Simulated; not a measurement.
**NaInAu, relaxation**

Input:

```yaml
crystal:
  lattice:
    - [-2.337457, 3.825987, 3.980866]
    - [4.674914, 0.0, 0.0]
    - [2.337457, 3.825987, -3.980866]
  atoms:
    - { symbol: Na, position: [0.5913, 0.5913, 0.4087] }
    - { symbol: Na, position: [0.2201, 0.7201, 0.7799] }
    - { symbol: In, position: [0.64643, 0.32323, 0.99997] }
    - { symbol: In, position: [3.0e-05, 0.32323, 0.35357] }
    - { symbol: Au, position: [0.2028, 0.0, 0.2028] }
    - { symbol: Au, position: [0.7972, 0.0, 0.7972] }
  symmetry: { tolerance: 0.0003 }
kpoints:
  mp_grid: { grid: [5, 5, 5], shift: [0, 0, 0] }
magnetization:
  spin_polarized: false
scf:
  occupations: { method: fermi_dirac }
  lower_state_search: "off"
hamiltonian:
  pseudopotentials: { kind: paw }
  xc: pbe
basis:
  ecutwfc: 420
  fft_grid_basis: typed
relax:
  max_steps: 60
  f_tol: 0.03
output:
  forces: true
  stress: true
  eigenvalues: true
  bader: true
  populations: true
  elf: true
  write_potential: true
  volumetric_format: npy
  dos:
    e_range: [-12, 8]
    de: 0.05
    projected: { site_lists: { Au: [Au], In: [In], Na: [Na] } }
  write_density: true
checkpoint:
  read: saved_state
```

Launch command:

```bash
dft run input.yaml --threads 2 --pin off --max-ram 2560MiB --backend cpu --events-out ev --progress --plain --runs-dir out
```

Origin of the cell: a known structure type with other elements, at an estimated volume, so it need not be a known compound.

The smearing width isn't typed, so it takes its default of 0.1 eV.

The saved state is a converged single point of the same cell.

Steps:

```json
{"step": "1", "ΔF (meV/atom)": "0.0", "max force component (eV/Å)": "1.100", "SCF iterations": "7", "step was": "accepted"}
{"step": "2", "ΔF (meV/atom)": "-21.0", "max force component (eV/Å)": "0.187", "SCF iterations": "6", "step was": "accepted"}
{"step": "3", "ΔF (meV/atom)": "-24.4", "max force component (eV/Å)": "0.083", "SCF iterations": "6", "step was": "accepted"}
{"step": "4", "ΔF (meV/atom)": "-25.0", "max force component (eV/Å)": "0.020", "SCF iterations": "8", "step was": "accepted"}
```

The starting structure.

Space group Imm2 (No. 44); the run's cell has a = 5.996 Å, b = 4.675 Å, c = 5.996 Å, α = 67.05°, β = 100.70°, γ = 112.95°. Shortest distances: In–In 2.71 Å, Au–In 2.73 Å, Au–Au 3.10 Å, Au–Na 3.18 Å, In–Na 3.27 Å.

The relaxed structure.

Space group Imm2 (No. 44); the run's cell has a = 5.996 Å, b = 4.675 Å, c = 5.996 Å, α = 67.05°, β = 100.70°, γ = 112.95°. Shortest distances: Au–In 2.71 Å, Au–Au 2.91 Å, In–In 3.02 Å, In–Na 3.23 Å, Au–Na 3.24 Å.

```yaml
crystal:
  lattice:
    - [-2.33746, 3.82599, 3.98087]
    - [4.67491, 0.00000, 0.00000]
    - [2.33746, 3.82599, -3.98087]
  atoms:
    - { symbol: Na, position: [0.60326, 0.60326, 0.39674] }
    - { symbol: Na, position: [0.22044, 0.72044, 0.77956] }
    - { symbol: In, position: [0.62227, 0.31975, 0.98278] }
    - { symbol: In, position: [0.01722, 0.31975, 0.37773] }
    - { symbol: Au, position: [0.18768, 0.99733, 0.19301] }
    - { symbol: Au, position: [0.80699, 0.99733, 0.81232] }
```

* Free energy lowered by: 25.0 meV/atom
* Final pressure: 2.24 GPa
* Relaxation steps listed: 4

Caveats: no spin-orbit coupling, though heavy elements are present; the SCF threshold is looser than advised for a stress; the k mesh is coarse if the cell is a metal; the relaxation held the start's symmetry, so the end may be a saddle point.

Time: 72 s on 2 threads of Arm Neoverse V1, with other jobs on the host, peak memory 0.5 GiB, from a saved density.
